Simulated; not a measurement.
## MoF₃: reading a single point

```xyz
4
Lattice="3.9675 0.0000 0.0000 0.0000 3.9675 0.0000 0.0000 0.0000 3.9675" Properties=species:S:1:pos:R:3 pbc="T T T"
Mo    0.0000    0.0000    0.0000
F     1.9838    0.0000    0.0000
F     0.0000    1.9838    0.0000
F     0.0000    0.0000    1.9838
```

Single point with PBEsol, with U_eff = 3.98 eV on Mo d (all-electron-ortho-atomic projectors), collinear spin. Cutoff 420 eV, PAW datasets, 6×6×6 Γ-centred k mesh, fermi-dirac filling (width 0.1 eV).

Magnetic state (reached from a saved solution, and it need not be the lowest): Mo1 up.

**Charges.** Bader charges in e: Mo +2.20, F -0.73. In the mean Mo gives up most and F takes most.
**Electronic structure.** The gap is 2.33 eV, indirect or between spins (the least direct gap found is 3.34 eV). A semilocal functional usually gives too small a gap.
**Contacts.** Mo–F at 1.98 Å: least valence density 0.67 e/Å³ and ELF 0.13 there. These are pseudo-fields; inside the PAW spheres they differ from the all-electron ones.
**Stress.** The pressure is 13.7 GPa (compression positive), so with the atoms held at these fractions the cell would first expand.
**Moments.** Mo1 +2.56 μB of spin moment in Bader basins; net size 3.00 μB a cell.

Origin: a known structure type with other elements, at an estimated volume, so it need not be a known compound. Caveats: atoms or cell far from equilibrium.

The run behind this (4 atoms in its input) took 37 s on one thread (processor not recorded). The program was a development build.
